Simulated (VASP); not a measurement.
**A VASP 6.6.1 single-point calculation on BeSe**

INCAR

```
LCHARG = .FALSE.
SIGMA = 0.02
ISIF = 2
LREAL = .FALSE.
GGA = PE
PREC = Medium
NBANDS = 11
LASPH = .TRUE.
IBRION = -1
LWAVE = .FALSE.
ALGO = Fast
NSW = 0
EDIFF = 1E-7
ISMEAR = -1
NELM = 58
ENCUT = 520
```

KPOINTS

```
KPOINTS created by Atomic Simulation Environment
0
Gamma
8 8 8
0 0 0
```

POSCAR

```
Be Se
 1.0000000000000000
    -0.0000000000000000    2.5810353740689878    2.5810353740689878
     2.5810353740689878    0.0000000000000000    2.5810353740689878
     2.5810353740689878    2.5810353740689878    0.0000000000000000
 Be  Se
   1   1
Cartesian
  0.0000000000000000  0.0000000000000000  0.0000000000000000
  1.2905176870344939  1.2905176870344939  1.2905176870344939
```

The recommended PBE PAW datasets give the neutral cell 8 valence electrons.

Command

```
mpirun -np 1 vasp_std
```

OSZICAR

```
N       E                     dE             d eps       ncg     rms          rms(c)
DAV:   1     0.205827486674E+02    0.20583E+02   -0.35668E+03   638   0.604E+02
DAV:   2    -0.779501866878E+01   -0.28378E+02   -0.27029E+02   859   0.108E+02
DAV:   3    -0.896800856763E+01   -0.11730E+01   -0.11713E+01   829   0.220E+01
DAV:   4    -0.897269825172E+01   -0.46897E-02   -0.46891E-02   766   0.157E+00
DAV:   5    -0.897271238503E+01   -0.14133E-04   -0.14133E-04   789   0.905E-02    0.334E+00
RMM:   6    -0.888831211032E+01    0.84400E-01   -0.30783E-02   643   0.100E+00    0.209E+00
RMM:   7    -0.885673087340E+01    0.31581E-01   -0.69421E-02   731   0.153E+00    0.239E-01
RMM:   8    -0.885800760635E+01   -0.12767E-02   -0.38218E-03   697   0.498E-01    0.464E-02
RMM:   9    -0.885810065072E+01   -0.93044E-04   -0.38902E-04   772   0.154E-01    0.419E-02
RMM:  10    -0.885812067298E+01   -0.20022E-04   -0.61620E-05   735   0.626E-02    0.141E-02
RMM:  11    -0.885811872200E+01    0.19510E-05   -0.15497E-05   776   0.286E-02    0.343E-03
RMM:  12    -0.885811895355E+01   -0.23155E-06   -0.25487E-06   790   0.127E-02    0.107E-03
RMM:  13    -0.885811890806E+01    0.45491E-07   -0.37435E-07   723   0.479E-03
   1 F= -.88581189E+01 E0= -.88581189E+01  d E =-.133360E-10
```

From OUTCAR

```
k-points           NKPTS =     29   k-points in BZ     NKDIM =     29   number of bands    NBANDS=     11

   NELECT =       8.0000    total number of electrons

   dimension x,y,z NGX =    20 NGY =   20 NGZ =   20
   dimension x,y,z NGXF=    28 NGYF=   28 NGZF=   28

  energy-cutoff  :      520.00
  volume of cell :       34.39
      direct lattice vectors                 reciprocal lattice vectors
     0.000000000  2.581035374  2.581035374    -0.193720708  0.193720708  0.193720708
     2.581035374  0.000000000  2.581035374     0.193720708 -0.193720708  0.193720708
     2.581035374  2.581035374  0.000000000     0.193720708  0.193720708 -0.193720708

 k-points in reciprocal lattice and weights: KPOINTS created by Atomic Simulation Env
   0.00000000  0.00000000  0.00000000       0.002
   0.12500000  0.00000000  0.00000000       0.016
   0.25000000  0.00000000  0.00000000       0.016
   0.37500000  0.00000000  0.00000000       0.016
   0.50000000  0.00000000  0.00000000       0.008
   0.12500000  0.12500000  0.00000000       0.012
   0.25000000  0.12500000  0.00000000       0.047
   0.37500000  0.12500000  0.00000000       0.047
   ...

 E-fermi :   3.6543

 k-point     1 :       0.0000    0.0000    0.0000
  band No.  band energies     occupation
      1     -10.4719      2.00000
      2       3.2600      2.00000
      3       3.2600      2.00000
      4       3.2600      2.00000
      5       7.5486      0.00000
      6       8.2707      0.00000
      7       8.2707      0.00000
      8       8.2707      0.00000
      9      15.2310      0.00000
     10      15.7441      0.00000
     11      15.7441      0.00000

 k-point     2 :       0.1250    0.0000    0.0000
  band No.  band energies     occupation
      1     -10.3209      2.00000
      2       1.9599      2.00000
      3       3.0527      2.00000
      4       3.0527      2.00000
      5       7.7916      0.00000
      6       8.6149      0.00000
      7       8.6149      0.00000
      8       9.3531      0.00000
      9      14.8250      0.00000
     10      14.8250      0.00000
     11      15.4158      0.00000

 k-point     3 :       0.2500    0.0000    0.0000
  band No.  band energies     occupation
      1      -9.9105      2.00000
      2      -0.1074      2.00000
      3       2.6444      2.00000
      4       2.6444      2.00000
      5       7.7084      0.00000
      6       9.1565      0.00000
      7       9.1565      0.00000
      8      11.5275      0.00000
      9      14.5085      0.00000
     10      14.5085      0.00000
     11      15.2811      0.00000

 k-point     4 :       0.3750    0.0000    0.0000
  band No.  band energies     occupation
      1      -9.4060      2.00000
      2      -1.7386      2.00000
      3       2.3179      2.00000
      4       2.3179      2.00000
      5       7.5991      0.00000
      6       9.2730      0.00000
      7       9.2730      0.00000
      8      12.9858      0.00000
      9      15.5854      0.00000
     10      15.7546      0.00000
     11      15.7546      0.00000

 k-point     5 :       0.5000    0.0000    0.0000
  band No.  band energies     occupation
      1      -9.1537      2.00000
      2      -2.3805      2.00000
      3       2.1990      2.00000
      4       2.1990      2.00000
      5       7.5553      0.00000
      6       9.2261      0.00000
      7       9.2261      0.00000
      8      13.2396      0.00000
      9      16.7080      0.00000
     10      17.4884      0.00000
     11      17.5043      0.00000

 ...

  Total        0.1904672      0.1904672      0.1904672      0.0000000      0.0000000     -0.0000000
  in kB        8.8739873      8.8739873      8.8739873      0.0000000      0.0000000     -0.0000000
  external PRESSURE =       8.8739873 kB  Pullay stress =       0.0000000 kB

 POSITION                                       TOTAL-FORCE (eV/Angst)
 -----------------------------------------------------------------------------------
      0.00000      0.00000      0.00000         0.000000      0.000000     -0.000000
      1.29052      1.29052      1.29052        -0.000000     -0.000000      0.000000
 -----------------------------------------------------------------------------------
    total drift:                               -0.000001     -0.000001     -0.000002

  FREE ENERGIE OF THE ION-ELECTRON SYSTEM (eV)
  ---------------------------------------------------
  free  energy   TOTEN  =        -8.8581189081 eV

  energy  without entropy=       -8.8581189080  energy(sigma->0) =       -8.85811891
```

It converged. Results: gap between bands v and c on the k mesh 2.64 eV; least direct gap on the k mesh 4.29 eV; pressure 0.9 GPa. Band v is the last that the valence electrons fill when counted band by band, and c is the next.

On sound settings PBE gives a gap of 2.64 eV on its mesh and a pressure of 0.9 GPa for the intended cell.

The run took about 5.2 s on one core of a shared host (Intel Xeon Platinum 8488C) and held 0.12 GiB at most.
